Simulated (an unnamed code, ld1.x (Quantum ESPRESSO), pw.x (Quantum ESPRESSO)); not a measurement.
## What a changed setting does to a pw.x run (diamond Rb)

Potential: PAW, ld1.x (Quantum ESPRESSO) 7.5, PBE; core [Ar] 3d10, reference 4s2 4p6 4d0 5s0.5 5p0; waves: 4s (bound): rcut 1.90, rcutus 2.60 bohr; 5s (bound): rcut 1.90, rcutus 2.60 bohr; 4p (bound): rcut 3.40, rcutus 3.90 bohr; 5p (bound, empty): rcut 3.40, rcutus 3.90 bohr; 4d (bound, empty): rcut 3.10, rcutus 4.30 bohr; 4d channel at 0.75 Ry: rcut 3.10, rcutus 4.30 bohr; local part: all-electron potential smoothed inside 4.30 bohr (lloc = -1); core correction: Bessel-smoothed model core inside 2.70 bohr; augmentation: BESSEL, radius 2.05 bohr.

The reference run (k-mesh 8³, cutoffs 40/320 Ry, Fermi–Dirac 0.01 Ry, mixing_beta 0.4, conv_thr 1e-9, no spin) gives -0.01 GPa at 141.711 Å³/atom, where all-electron LAPW gives -0.00 GPa. This run, with its own iteration cap, changes ecutrho/ecutwfc to 1.2, a wrong or extreme entry chosen on purpose.

```
&control
  calculation='scf', prefix='x', pseudo_dir='./', outdir='./tmp', tstress=.true., disk_io='none'
/
&system
  ibrav=0, nat=2, ntyp=1, ecutwfc=40, ecutrho=48, nbnd=17,
  occupations='smearing', smearing='fd', degauss=0.01
/
&electrons
  conv_thr=1e-09, mixing_beta=0.4, electron_maxstep=70
/
ATOMIC_SPECIES
Rb 1.0 Rb.UPF
CELL_PARAMETERS angstrom
  0.00000000 5.21356174 5.21356174
  5.21356174 0.00000000 5.21356174
  5.21356174 5.21356174 0.00000000
ATOMIC_POSITIONS crystal
Rb 0.0000 0.0000 0.0000
Rb 0.2500 0.2500 0.2500
K_POINTS automatic
8 8 8 0 0 0
```

```bash
pw.x < Rb.scf.in > Rb.scf.out
```

Question: How does the run end?

Answer: It converges in 25 iterations; the free energy moves by -31.8 meV/atom and the pressure by -0.07 GPa. Below 4 the density is truncated and F is no longer variational, so a small shift in one case is no licence.

```
Message from routine set_cutoff:
     ecutrho < 4*ecutwfc, are you sure?
     Message from routine setup:
     using ibrav=0 with symmetry is DISCOURAGED, use correct ibrav instead
     lattice parameter (alat)  =      13.9331  a.u.
     unit-cell volume          =    1912.6265 (a.u.)^3
     number of electrons       =        18.00
     number of Kohn-Sham states=           17
     kinetic-energy cutoff     =      40.0000  Ry
     charge density cutoff     =      48.0000  Ry
     scf convergence threshold =      1.0E-09
     Exchange-correlation= SLA  PW   PBX  PBC
     number of k points=    29  Fermi-Dirac smearing, width (Ry)=  0.0100
     iteration #  1     ecut=    40.00 Ry     beta= 0.40
     total energy              =    -479.72279515 Ry
     estimated scf accuracy    <       2.15295335 Ry
     iteration #  2     ecut=    40.00 Ry     beta= 0.40
     total energy              =    -479.73993218 Ry
     estimated scf accuracy    <       0.11814694 Ry
     iteration #  3     ecut=    40.00 Ry     beta= 0.40
     total energy              =    -479.77185990 Ry
     estimated scf accuracy    <       0.02341967 Ry
     iteration #  4     ecut=    40.00 Ry     beta= 0.40
     total energy              =    -479.80512016 Ry
     estimated scf accuracy    <       0.03560767 Ry
     iteration #  5     ecut=    40.00 Ry     beta= 0.40
     total energy              =    -479.80740158 Ry
     estimated scf accuracy    <       0.00046060 Ry
     iteration #  6     ecut=    40.00 Ry     beta= 0.40
     total energy              =    -479.81205779 Ry
     estimated scf accuracy    <       0.00385282 Ry
     [... 13 iterations left out ...]
     iteration # 20     ecut=    40.00 Ry     beta= 0.40
     total energy              =    -479.81220731 Ry
     estimated scf accuracy    <       0.00000017 Ry
     iteration # 21     ecut=    40.00 Ry     beta= 0.40
     total energy              =    -479.81220731 Ry
     estimated scf accuracy    <       0.00000019 Ry
     iteration # 22     ecut=    40.00 Ry     beta= 0.40
     total energy              =    -479.81220734 Ry
     estimated scf accuracy    <       0.00000006 Ry
     iteration # 23     ecut=    40.00 Ry     beta= 0.40
     total energy              =    -479.81220733 Ry
     estimated scf accuracy    <          3.6E-09 Ry
     iteration # 24     ecut=    40.00 Ry     beta= 0.40
     total energy              =    -479.81220733 Ry
     estimated scf accuracy    <          3.2E-09 Ry
     iteration # 25     ecut=    40.00 Ry     beta= 0.40
     the Fermi energy is     0.1839 ev
!    total energy              =    -479.81220733 Ry
     estimated scf accuracy    <          4.9E-11 Ry
     smearing contrib. (-TS)   =      -0.00764652 Ry
     convergence has been achieved in  25 iterations
          total   stress  (Ry/bohr**3)                   (kbar)     P=       -0.75
     Message from routine punch:
     Nothing written, as per user request (disk_io='none')
```

The run took about 76 s on one core of a shared host (Intel(R) Xeon(R) Platinum 8488C, 192 threads, 744 GiB, load 18).
